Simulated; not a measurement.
SnBr2 (P2_1/c) at 2 levels of theory

One geometry, relaxed with PBE; plane waves with PAW potentials, scalar-relativistic. No spin polarisation. Gaps are the least over mesh and band path; pressure is positive in compression.

```
CELL_PARAMETERS angstrom
4.38157 0.00000 0.00000
0.00000 13.57733 0.00000
-3.48356 0.00000 8.19641
ATOMIC_POSITIONS crystal
Sn 0.67998 0.36467 0.43010
Sn 0.32002 0.63533 0.56990
Sn 0.67998 0.13533 0.93010
Sn 0.32002 0.86467 0.06990
Br 0.90373 0.49410 0.70369
Br 0.09626 0.50590 0.29631
Br 0.90373 0.00590 0.20368
Br 0.09626 0.99410 0.79631
Br 0.68229 0.75202 0.91810
Br 0.31771 0.24798 0.08190
Br 0.68229 0.74798 0.41810
Br 0.31771 0.25202 0.58190
```

```csv
level,cutoff (eV),k mesh,gap (eV),pressure (GPa)
PBE,420,8×2×4,2.19,0.0
```

Q: What comes out on the same cell with r2SCAN?

A:
| level | cutoff (eV) | k mesh | gap (eV) | pressure (GPa) |
| --- | --- | --- | --- | --- |
| r2SCAN | 500 | 8×2×4 | 2.49 | -0.7 |

The structure comes from a generated guess; another structure or a mixture of phases may lie lower.

Wall times with 12 atoms in the input, where recorded: PBE cell relaxation, 37 s; PBE single point, 85 s; r2SCAN single point, 2.3 min. They ran on 4 threads of Intel Xeon Platinum 8375C (Ice Lake). The times give a sense of scale, and aren't a controlled comparison. The hosts were shared, so the times are rough. The program was a development build.
